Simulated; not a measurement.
Input and command of a plane-wave DFT calculation:

```yaml
crystal:
  lattice:
    - [5.4899723929, 0.0, 0.0]
    - [0.0, 5.4899723929, 0.0]
    - [0.0, 0.0, 5.4899723929]
  atoms:
    - { symbol: Sc, position: [0.5, 0.0, 0.0] }
    - { symbol: Sc, position: [0.0, 0.5, 0.0] }
    - { symbol: Sc, position: [0.0, 0.0, 0.5] }
    - { symbol: Co, position: [0.0, 0.0, 0.0] }
    - { symbol: C, position: [0.1871657362, 0.1871657362, 0.1871657362] }
    - { symbol: C, position: [0.1871657362, 0.8128342638, 0.8128342638] }
    - { symbol: C, position: [0.8128342638, 0.8128342638, 0.1871657362] }
    - { symbol: C, position: [0.8128342638, 0.1871657362, 0.8128342638] }
basis:
  ecutwfc: 420
kpoints:
  mp_grid: { grid: [8, 8, 8] }
hamiltonian:
  xc: pbe
scf:
  occupations: { method: gaussian, width: 0.1 }
output:
  forces: true
  stress: true
  eigenvalues: true
relax:
  adjacent_minimum: "off"
  f_tol: 0.01
  max_steps: 80
  cell: { stress_tol: 0.05 }
```

```bash
dft run input.yaml --threads 1 --pin off --max-ram 2560MiB --backend cpu --events-out ev --progress --plain --runs-dir out
```

Processor: Arm Neoverse V1, 1 thread, on a host shared with other jobs.

Q: Estimate time, memory and problem size.

A: About 60 s on 1 thread of Arm Neoverse V1, on a shared host, peak memory 0.49 GiB. It solves 41 bands at 35 k points (the mesh reduced by symmetry) with about 3239 plane waves (on the last cell), in 15 SCF iterations over 2 ionic steps.
